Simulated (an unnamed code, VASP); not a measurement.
One calculation of SnH7, two programs

```xyz
8
Lattice="0.0000 3.3842 3.3842 3.3842 0.0000 3.3842 3.3842 3.3842 0.0000" Properties=species:S:1:pos:R:3 pbc="T T T"
Sn    0.0000    0.0000    0.0000
H     3.3842    3.3842    3.3842
H     0.0000    1.6921    1.6921
H     1.6921    3.3842    1.6921
H     3.3842    1.6921    1.6921
H     1.6921    0.0000    1.6921
H     1.6921    1.6921    3.3842
H     1.6921    1.6921    0.0000
```

Change from the starting cell: species swapped into the CuPt7 type (Fm-3m, No. 225).

Alike in both runs: task relaxation of cell and atoms; functional PBE; k mesh 4 × 4 × 4; occupations gaussian, width 0.1 eV; no spin polarisation.

```csv
,VASP,unnamed code
version,VASP 6.6.1,unnamed code
potentials or method,"VASP PAW PBE potentials, release 64 (Sn_d, H)","scalar-relativistic, plane waves, PAW"
plane-wave cutoff (eV),600,420
valence electrons in the cell,21,21
```

```csv
,VASP,unnamed code,unnamed code less VASP
"gap on the k mesh at the Fermi level, each at its own relaxed structure (eV)",none,none,-
relaxed volume (Å³/atom),6.42,6.42,-0.005
relaxed cell length with the largest relative difference (Å),4.173,4.172,-0.0011
energy change over the relaxation (meV/atom),-201,-201,+0.2
```

A gap of «none» marks a metal or a gap that the smearing closes.

Caveats: the k mesh is coarse (spacing up to 0.40 Å⁻¹), so the values aren't converged; the volume moved by over 15 % (VASP).

Run times:

|  | VASP | unnamed code |
| --- | --- | --- |
| wall time | not given | 4.3 s |
| run on | 1 core | 1 thread |
| processor | Intel Xeon Platinum 8259CL (Skylake/Cascade Lake) | Intel Xeon 6975P-C (Granite Rapids) |
| launch command | `mpirun -np 1 vasp_std > vasp.out` | `dft run input.yaml --threads 1 --pin off --max-ram 2048MiB --backend cpu --events-out ev --progress --plain --runs-dir out` |

Each run was timed once on a host shared with other jobs, which can slow it. The unnamed code's time covers its whole relaxation, of 6 steps. The unnamed code was a development build.
